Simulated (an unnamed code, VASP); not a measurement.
TlCl: VASP beside the unnamed code

```
Tl Cl
1.0
     0.00000    3.36372    3.36240
     3.36427    0.00000    3.36240
     3.36427    3.36372    0.00000
Tl Cl
1 1
Direct
  0.00000 0.00000 0.00000
  0.50000 0.50000 0.50000
```

The cell was built by a generator and needn't be a form met in nature.

Alike in both runs: task single point; functional PBE; dispersion D3(BJ); k mesh 6 × 6 × 6; occupations gaussian, width 0.02 eV; no spin polarisation.

|  | VASP | unnamed code |
| --- | --- | --- |
| version | VASP 6.6.1 | unnamed code |
| potentials or method | VASP PAW PBE potentials, release 64 (Tl_d, Cl) | scalar-relativistic, plane waves, PAW |
| plane-wave cutoff (eV) | 520 | 420 |
| valence electrons in the cell | 20 | 20 |

|  | VASP | unnamed code | unnamed code less VASP |
| --- | --- | --- | --- |
| gap on the k mesh at the Fermi level (eV) | 2.80 | 2.79 | -0.006 |
| least direct gap on the mesh (eV) | 2.80 | 2.79 | -0.006 |
| pressure (GPa) | -0.1 | 0.0 | +0.06 |
| dispersion energy (meV/atom) | -264.5 | -264.6 | -0.08 |

The unnamed code warned: «dispersion_switch_in_reach».

Caveats: spin-orbit coupling is left out, which as a rule narrows the gap of such compounds by several tenths of an eV. A k mesh can miss the band edges.

How long it took:

|  | VASP | unnamed code |
| --- | --- | --- |
| wall time | not given | 19 s |
| run on | 1 core | 1 thread |
| processor | AMD EPYC 7R43 (Zen 3) | Arm Neoverse V1 |
| launch command | `mpirun -np 1 vasp_std > vasp.out` | `dft run input.yaml --threads 1 --pin off --max-ram 2048MiB --backend cpu --events-out ev --progress --plain --runs-dir out` |

Each run was timed once on a host shared with other jobs, which can slow it. A time includes anything else that the run computed. The unnamed code was a development build. These times show the scale of the cost.
